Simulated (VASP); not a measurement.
# AlAs (P6_3mc) in VASP: notebook

The runs below take AlAs through single point, with r2SCAN, PBE.

Everything below comes from runs of VASP 6.6.1. Logs are shortened: lines on timing, memory, paths and dates and some standing lists are left out, and cuts for length are marked.

### 1 The cell of the first run

It takes space group P6_3mc (No. 186, hexagonal). Conventional cell: a = 3.862 Å, b = 3.862 Å, c = 6.699 Å, α = 90.00°, β = 90.00°, γ = 120.00°. Al (site symmetry 3m) has 4 As at 2.40 to 2.45 Å as nearest neighbours. Around As (site symmetry 3m) lie 4 Al at 2.40 to 2.45 Å.

The cell was built by a generator and needn't be a form met in nature.

### 2 Single point, r2SCAN (epitaxial_xy strain -3.6%)

INCAR

```
PREC     = Accurate       # precision mode
ENCUT    = 520            # plane-wave cutoff, eV
EDIFF    = 1E-7           # SCF threshold, eV
ISMEAR   = 0              # smearing method
SIGMA    = 0.01           # smearing width, eV
LREAL    = False          # projectors in reciprocal space
LASPH    = True           # aspherical terms in the spheres
NELM     = 80             # most SCF steps
ALGO     = Normal         # electronic algorithm
ISIF     = 2              # what is computed and relaxed
LWAVE    = False          # write WAVECAR
LCHARG   = False          # write CHGCAR
METAGGA  = R2SCAN         # meta-GGA
LMIXTAU  = True         
NBANDS   = 16             # bands
```

KPOINTS

```
regular mesh
0
Gamma
  12 12 4
```

POSCAR

```
AlAs
1.0
    3.8623280465      0.0000000000      0.0000000000
   -1.9311640233      3.3448742060      0.0000000000
    0.0000000000      0.0000000000      6.6986855444
Al As
2 2
Direct
    0.3333333333      0.6666666667      0.0044342020
    0.6666666667      0.3333333333      0.5044342020
    0.3333333333      0.6666666667      0.3705657980
    0.6666666667      0.3333333333      0.8705657980
```

Potentials or basis: VASP PAW PBE potentials, release 64 (Al, As).

Started as:

```sh
$ cat potpaw_PBE.64/Al/POTCAR potpaw_PBE.64/As/POTCAR > POTCAR
$ mpirun -np 1 vasp_std > vasp.out
```

OUTCAR:

```text
PREC = Accurate
   ENCUT = 520
   EDIFF = 1E-7
   ISMEAR = 0
   LREAL = False
   LASPH = True
   NELM = 80
   ISIF = 2
   METAGGA = R2SCAN

 ion  position               nearest neighbor table
   1  0.333  0.667  0.004-   4 2.40   4 2.40   4 2.40   3 2.45
   2  0.667  0.333  0.504-   3 2.40   3 2.40   3 2.40   4 2.45
   3  0.333  0.667  0.371-   2 2.40   2 2.40   2 2.40   1 2.45
   4  0.667  0.333  0.871-   1 2.40   1 2.40   1 2.40   2 2.45

  LATTYP: Found a hexagonal cell.
 ALAT       =     3.8623280465
 C/A-ratio  =     1.7343647313

  Lattice vectors:

 A1 = (   3.8623280465,   0.0000000000,   0.0000000000)
 A2 = (  -1.9311640233,   3.3448742060,   0.0000000000)
 A3 = (   0.0000000000,   0.0000000000,   6.6986855444)

Analysis of symmetry for initial positions (statically):
=====================================================================
 Subroutine PRICEL returns:
 Original cell was already a primitive cell.

 Routine SETGRP: Setting up the symmetry group for a
 hexagonal supercell.

 Subroutine GETGRP returns: Found 12 space group operations
 (whereof  6 operations were pure point group operations)
 out of a pool of 24 trial point group operations.

The static configuration has the point symmetry C_3v.
 The point group associated with its full space group is C_6v.

Analysis of symmetry for dynamics (positions and initial velocities):
=====================================================================
 Subroutine PRICEL returns:
 Original cell was already a primitive cell.

 Routine SETGRP: Setting up the symmetry group for a
 hexagonal supercell.

 Subroutine GETGRP returns: Found 12 space group operations
 (whereof  6 operations were pure point group operations)
 out of a pool of 24 trial point group operations.

The dynamic configuration has the point symmetry C_3v.
 The point group associated with its full space group is C_6v.

 Subroutine INISYM returns: Found 12 space group operations
 (whereof  6 operations are pure point group operations),
 and found     1 'primitive' translations

----------------------------------------------------------------------------------------

                                     Primitive cell

  volume of cell :      86.5403

  direct lattice vectors                    reciprocal lattice vectors
     3.862328047  0.000000000  0.000000000     0.258911203  0.149482453  0.000000000
    -1.931164023  3.344874206  0.000000000     0.000000000  0.298964905  0.000000000
     0.000000000  0.000000000  6.698685544     0.000000000  0.000000000  0.149283019

  length of vectors
     3.862328047  3.862328047  6.698685544     0.298964905  0.298964905  0.149283019

  position of ions in fractional coordinates (direct lattice)
     0.333333333  0.666666667  0.004434202
     0.666666667  0.333333333  0.504434202
     0.333333333  0.666666667  0.370565798
     0.666666667  0.333333333  0.870565798

  ion indices of the primitive-cell ions
   primitive index   ion index
                 1           1
                 2           2
                 3           3
                 4           4

----------------------------------------------------------------------------------------

 KPOINTS: regular mesh

Automatic generation of k-mesh.
 Grid dimensions read from file:
 generate k-points for:   12   12    4

 Generating k-lattice:

  Cartesian coordinates                     Fractional coordinates (reciprocal lattice)
     0.021575934  0.012456871  0.000000000     0.083333333  0.000000000  0.000000000
     0.000000000  0.024913742  0.000000000     0.000000000  0.083333333  0.000000000
     0.000000000  0.000000000  0.037320755     0.000000000  0.000000000  0.250000000

  Length of vectors
     0.024913742  0.024913742  0.037320755

  Shift w.r.t. Gamma in fractional coordinates (k-lattice)
     0.000000000  0.000000000  0.000000000

 Subroutine IBZKPT returns following result:
 ===========================================

 Found     57 irreducible k-points:

 Following reciprocal coordinates:
            Coordinates               Weight
  0.000000  0.000000  0.000000      1.000000
  0.083333  0.000000  0.000000      6.000000
  0.166667  0.000000  0.000000      6.000000
  0.250000  0.000000  0.000000      6.000000
  0.333333  0.000000  0.000000      6.000000
  0.416667  0.000000  0.000000      6.000000
[... 16 lines left out ...]
  0.250000  0.000000  0.250000     12.000000
  0.333333  0.000000  0.250000     12.000000
 [... further k-points ...]
   k-points           NKPTS =     57   k-points in BZ     NKDIM =     57   number of bands    NBANDS=     16
   number of dos      NEDOS =    301   number of ions     NIONS =      4
   total plane-waves  NPLWV =  45000
   dimension x,y,z NGX =    30 NGY =   30 NGZ =   50
   dimension x,y,z NGXF=    60 NGYF=   60 NGZF=  100
   ions per type =               2   2
   NGX,Y,Z   is equivalent  to a cutoff of  12.91, 12.91, 12.41 a.u.
   NGXF,Y,Z  is equivalent  to a cutoff of  25.83, 25.83, 24.82 a.u.
 SYSTEM =  unknown system
   PREC   = accura    normal or accurate (medium, high low for compatibility)
   ISTART =      0    job   : 0-new  1-cont  2-samecut
   ICHARG =      2    charge: 1-file 2-atom 10-const
   ISPIN  =      1    spin polarized calculation?
   LNONCOLLINEAR =      F non collinear calculations
   LSORBIT =      F    spin-orbit coupling
   LASPH  =      T    aspherical Exc in radial PAW
   ENCUT  =  520.0 eV  38.22 Ry    6.18 a.u.   7.18  7.18 12.46*2*pi/ulx,y,z
   NELM   =     80;   NELMIN=  2; NELMDL= -5     # of ELM steps
   EDIFF  = 0.1E-06   stopping-criterion for ELM
   LREAL  =      F    real-space projection
   EDIFFG = 0.1E-05   stopping-criterion for IOM
   NSW    =      0    number of steps for IOM
   IBRION =     -1    ionic relax: 0-MD 1-quasi-New 2-CG
   NFREE  =      0    steps in history (QN), initial steepest desc. (CG)
   ISIF   =      2    stress and relaxation
   ISYM   =      2    0-nonsym 1-usesym 2-fastsym
   POTIM  = 0.5000    time-step for ionic-motion
   TEBEG  =    0.0;   TEEND  =   0.0 temperature during run
   PSTRESS=    0.0 pullay stress
   NELECT =      16.0000    total number of electrons
   NUPDOWN=      -1.0000    fix difference up-down
   EMIN   =  10.00;   EMAX   =-10.00  energy-range for DOS
   EFERMI =   0.00;   METHOD = LEGACY
   ISMEAR =     0;   SIGMA  =   0.01  broadening in eV -4-tet -1-fermi 0-gaus
   EFERMI_NEDOS =   21; number of points for ismear=-14 and -15
   IALGO  =     38    algorithm
   IMIX   =      4    mixing-type and parameters
     AMIX     =   0.40;   BMIX     =  1.00
     AMIX_MAG =   1.60;   BMIX_MAG =  1.00
  volume/ion in A,a.u.               =      21.64       146.00
  Fermi-wavevector in a.u.,A,eV,Ry     =   0.932628  1.762412 11.834290  0.869796
  Thomas-Fermi vector in A             =   2.059246
   LORBIT       =      0    0 simple, 1 ext, 2 COOP (PROOUT), +10 PAW based schemes
   METAGGA = R2SCAN    functional components
   LHFCALC =     F    Hartree Fock is set to
   AEXX    =    0.0000 exact exchange contribution
   IVDW    =     0    specifies the selected vdW correction
   LEPSILON=     F    determine dielectric tensor
   LRPA    =     F    only Hartree local field effects (RPA)
 non-spin polarized calculation
 Gauss-broadening in eV      SIGMA  =   0.01
  energy-cutoff  :      520.00
  volume of cell :       86.54
 maximum number of plane-waves:      2367
 NGX is ok and might be reduce to    30
   NGX = 15   NGY = 15   NGZ = 25

 number of electron      16.0000001 magnetization

 Free energy of the ion-electron system (eV)
  ---------------------------------------------------
  ext. energy  EPLUGINS =         0.00000000
  ---------------------------------------------------
  free energy    TOTEN  =       -45.23189592 eV

  energy without entropy =      -45.23189592  energy(sigma->0) =      -45.23189592

 E-fermi :   4.4203     XC(G=0):  -9.6369

 val. band max:        4.3677073116   @ k =   0.0000   0.0000   0.0000
 cond. band min:       6.3851513113   @ k =   0.3333   0.3333   0.0000
 fundamental gap:      2.0174439997
 Fermi energy:         4.4202617713

 k-point     1 :       0.0000    0.0000    0.0000
  band No.  band energies     occupation
      1      -8.5252      2.00000
      2      -7.1066      2.00000
      3      -2.0015      2.00000
      4       3.4649      2.00000
      5       3.4649      2.00000
      6       3.6746      2.00000
[... 8 lines left out ...]
     15      10.4931      0.00000
     16      12.1615      0.00000

 k-point     2 :       0.0833    0.0000    0.0000
  band No.  band energies     occupation
      1      -8.4539      2.00000
      2      -7.0499      2.00000
      3      -1.9345      2.00000
      4       2.8814      2.00000
      5       3.3123      2.00000
      6       3.6206      2.00000
[... 8 lines left out ...]
     15      10.7904      0.00000
     16      11.5118      0.00000

 k-point     3 :       0.1667    0.0000    0.0000
  band No.  band energies     occupation
      1      -8.2448      2.00000
      2      -6.8896      2.00000
      3      -1.7448      2.00000
      4       1.7467      2.00000
      5       2.6300      2.00000
      6       2.9633      2.00000
[... 8 lines left out ...]
     15      11.1745      0.00000
     16      11.5421      0.00000

 k-point     4 :       0.2500    0.0000    0.0000
  band No.  band energies     occupation
      1      -7.9149      2.00000
      2      -6.6589      2.00000
      3      -1.4858      2.00000
      4       0.6558      2.00000
      5       1.4319      2.00000
      6       2.5821      2.00000
[... 8 lines left out ...]
     15      11.9684      0.00000
     16      12.3597      0.00000

 k-point     5 :       0.3333    0.0000    0.0000
  band No.  band energies     occupation
      1      -7.5023      2.00000
      2      -6.4273      2.00000
      3      -1.3566      2.00000
      4      -0.0204      2.00000
      5       0.3928      2.00000
      6       2.2659      2.00000
[... 8 lines left out ...]
     15      12.5661      0.00000
     16      13.3432      0.00000

 k-point     6 :       0.4167    0.0000    0.0000
  band No.  band energies     occupation
      1      -7.0918      2.00000
      2      -6.2975      2.00000
      3      -1.5412      2.00000
      4      -0.5147      2.00000
      5       0.1474      2.00000
      6       2.0623      2.00000
[... 8 lines left out ...]
     15      11.9052      0.00000
     16      13.8016      0.00000
[... 267 lines left out ...]
 k-point    21 :       0.0833    0.0000    0.2500
  band No.  band energies     occupation
      1      -8.3012      2.00000
      2      -7.3365      2.00000
      3      -1.2996      2.00000
      4       2.2017      2.00000
      5       3.0187      2.00000
      6       3.4306      2.00000
[... 8 lines left out ...]
     15      10.4106      0.00000
     16      12.1784      0.00000

 k-point    22 :       0.1667    0.0000    0.2500
  band No.  band energies     occupation
      1      -8.0957      2.00000
      2      -7.1625      2.00000
      3      -1.1592      2.00000
      4       1.7609      2.00000
      5       1.9828      2.00000
      6       3.0923      2.00000
[... 8 lines left out ...]
     15      11.1741      0.00000
     16      11.5360      0.00000

 k-point    23 :       0.2500    0.0000    0.2500
  band No.  band energies     occupation
      1      -7.7732      2.00000
      2      -6.9043      2.00000
      3      -1.0428      2.00000
      4       0.8023      2.00000
      5       1.0610      2.00000
      6       2.7186      2.00000
[... 8 lines left out ...]
     15      12.1299      0.00000
     16      12.1730      0.00000

 k-point    24 :       0.3333    0.0000    0.2500
  band No.  band energies     occupation
      1      -7.3745      2.00000
      2      -6.6243      2.00000
      3      -1.2260      2.00000
      4      -0.1284      2.00000
      5       0.6151      2.00000
      6       2.4069      2.00000
[... 8 lines left out ...]
     15      13.1363      0.00000
     16      13.3709      0.00000

 [... further k-points ...]
[... 5 lines left out ...]
  --------------------------------------------------------------------------------------
  -------------------------------------------------------------------------------------
  Total        3.7944533      3.7944533     -0.0324621     -0.0000000      0.0000000      0.0000000
  in kB       70.2491795     70.2491795     -0.6009912     -0.0000000      0.0000000      0.0000000
  external PRESSURE =      46.6324560 kB  Pullay stress =       0.0000000 kB

 VOLUME and BASIS-vectors are now :
 -----------------------------------------------------------------------------
  energy-cutoff  :      520.00
  volume of cell :       86.54
      direct lattice vectors                 reciprocal lattice vectors
     3.862328047  0.000000000  0.000000000     0.258911203  0.149482453  0.000000000
    -1.931164023  3.344874206  0.000000000     0.000000000  0.298964905  0.000000000
     0.000000000  0.000000000  6.698685544     0.000000000  0.000000000  0.149283019

 POSITION                                       TOTAL-FORCE (eV/Angst)
 -----------------------------------------------------------------------------------
     -0.00000      2.22992      0.02970         0.000000     -0.000000      0.001897
      1.93116      1.11496      3.37905        -0.000000     -0.000000      0.001897
     -0.00000      2.22992      2.48230        -0.000000     -0.000000     -0.001897
      1.93116      1.11496      5.83165         0.000000      0.000000     -0.001897
 -----------------------------------------------------------------------------------
    total drift:                                0.000000      0.000000      0.007418

  FREE ENERGIE OF THE ION-ELECTRON SYSTEM (eV)
  ---------------------------------------------------
  free  energy   TOTEN  =       -45.2318959250 eV

  energy  without entropy=      -45.2318959250  energy(sigma->0) =      -45.23189592
```

It took 4.8 min on 1 thread of Intel Xeon Platinum 8488C (Sapphire Rapids), shared host; peak memory 0.25 GiB.

Results:

* Free energy: -45.2319 eV
* Pressure: 4.7 GPa
* Band gap on the k mesh: 2.02 eV, indirect (least direct gap 2.54 eV)

Caveat: the PAW data sets were made with another functional, which shifts forces and pressure a little.

### 3 Single point, PBE (uniaxial_z strain -1.4%)

INCAR

```
PREC = Accurate ; ENCUT = 520
EDIFF = 1E-6 ; ISMEAR = -1
SIGMA = 0.02 ; LREAL = False
LASPH = True ; NELM = 60
ALGO = Normal ; ISIF = 2
LWAVE = False ; LCHARG = True
GGA = PE ; LELF = True
LVHAR = True ; NBANDS = 16
```

KPOINTS

```
Automatic mesh
0
Gamma
  12 12 4
```

POSCAR

```
AlAs
1.0
    4.0069800254      0.0000000000      0.0000000000
   -2.0034900127      3.4701464945      0.0000000000
    0.0000000000      0.0000000000      6.4926184641
Al As
2 2
Direct
    0.3333333333      0.6666666667     -0.0007849933
    0.6666666667      0.3333333333      0.4992150067
    0.3333333333      0.6666666667      0.3757849933
    0.6666666667      0.3333333333      0.8757849933
```

Potentials or basis: VASP PAW PBE potentials, release 64 (Al, As).

Started as:

```sh
$ cat potpaw_PBE.64/Al/POTCAR potpaw_PBE.64/As/POTCAR > POTCAR
$ mpirun -np 1 vasp_std > vasp.out
```

Run time: 54 s. Hardware: 1 thread of Intel Xeon Platinum 8488C (Sapphire Rapids), shared host; peak memory 0.23 GiB.

Results (log left out):

| Item | Value |
| --- | --- |
| Free energy | -18.7156 eV |
| Pressure | 3.1 GPa |
| Largest force | 0.010 eV/Å |
| Band gap on the k mesh | 1.70 eV, indirect (least direct gap 1.71 eV) |

Forces in eV/Å, atoms in the order of the input:
```
Al   0.000  0.000 -0.010
Al   0.000  0.000 -0.010
As   0.000  0.000  0.010
As   0.000  0.000  0.010
```

Stress tensor (GPa, compression positive):
```
2.56 0.00 0.00
0.00 2.56 0.00
0.00 0.00 4.27
```

Levels at points of the mesh, in eV from the valence-band top:
```tsv
k point	band 5	band 6	band 7	band 8	band 9	band 10	band 11	band 12
(0.00, 0.00, 0.00)	-1.03	-0.02	0.00	0.00	1.71	2.18	3.95	3.95
(0.50, 0.00, 0.00)	-3.56	-2.30	-2.05	-0.90	1.70	3.10	3.93	4.61
(0.00, 0.00, 0.50)	-0.57	-0.57	-0.57	-0.57	2.52	2.52	4.54	4.54
(0.50, 0.00, 0.50)	-1.72	-1.72	-1.68	-1.68	2.01	2.01	3.17	3.17
```
